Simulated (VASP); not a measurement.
Input of a VASP 6.6.1 run:

The input INCAR:

```
SYSTEM = Al2GaN3
PREC = Normal
ENCUT = 520
EDIFF = 1E-4
ISMEAR = 0
SIGMA = 0.15
LREAL = .False.
LASPH = .True.
NELM = 60
ALGO = Fast
ISIF = 3
LWAVE = .False.
LCHARG = .False.
GGA = PE
IBRION = 2
NSW = 24
EDIFFG = -0.08
KPAR = 2
```

KPOINTS

```
regular mesh
0
Gamma
  5 5 2
  0 0 0
```

POSCAR

```
Al2GaN3
1.0
    3.1991232000      0.0000000000      0.0000000000
   -1.5995616000      2.7705219600      0.0000000000
    0.0000000000      0.0000000000      7.7985016100
Al Ga N
2 1 3
Direct
    0.6666666700      0.3333333300      0.6666700000
    0.3333333300      0.6666666700      0.3333300000
    0.0000000000      0.0000000000      0.0000000000
    0.6666666700      0.3333333300      0.9166700000
    0.3333333300      0.6666666700      0.5833300000
    0.0000000000      0.0000000000      0.2500000000
```

Potentials or basis: VASP PAW PBE potentials, release 64 (Al, Ga_d, N).

The run is started by

```console
$ cat potpaw_PBE.64/Al/POTCAR potpaw_PBE.64/Ga_d/POTCAR potpaw_PBE.64/N/POTCAR > POTCAR
$ mpirun -np 2 vasp_std > vasp.out
```

Task: Predict the relaxed cell.

Result: a = 3.148 Å, b = 3.148 Å, c = 7.709 Å, α = 90.00°, β = 90.00°, γ = 120.00°.

Task: What does it give for the relaxed volume?

Result: 11.03 Å³/atom.

Task: Predict the band gap on the k mesh.

Result: 2.81 eV, direct.

Final structure:
```xyz
6
Lattice="3.1484 0.0000 0.0000 -1.5742 2.7266 0.0000 0.0000 0.0000 7.7088" Properties=species:S:1:pos:R:3 pbc="T T T"
Al    1.5742    0.9089    5.1160
Al    0.0000    1.8178    2.5883
Ga   -1.5742    2.7266    0.0030
N     1.5742    0.9089    7.0130
N     0.0000    1.8178    4.4996
N     0.0000    0.0000    1.9792
```

Caveat: the k mesh is coarse (spacing up to 0.45 Å⁻¹), so the values aren't converged. As with any semilocal functional, this PBE gap is likely too small.

Run time: the PBE cell relaxation behind this (6 atoms in its input) took 36 s of wall time on 2 MPI ranks of Intel Xeon Platinum 8259CL (Skylake/Cascade Lake). The host was shared with other jobs, which can slow a run.
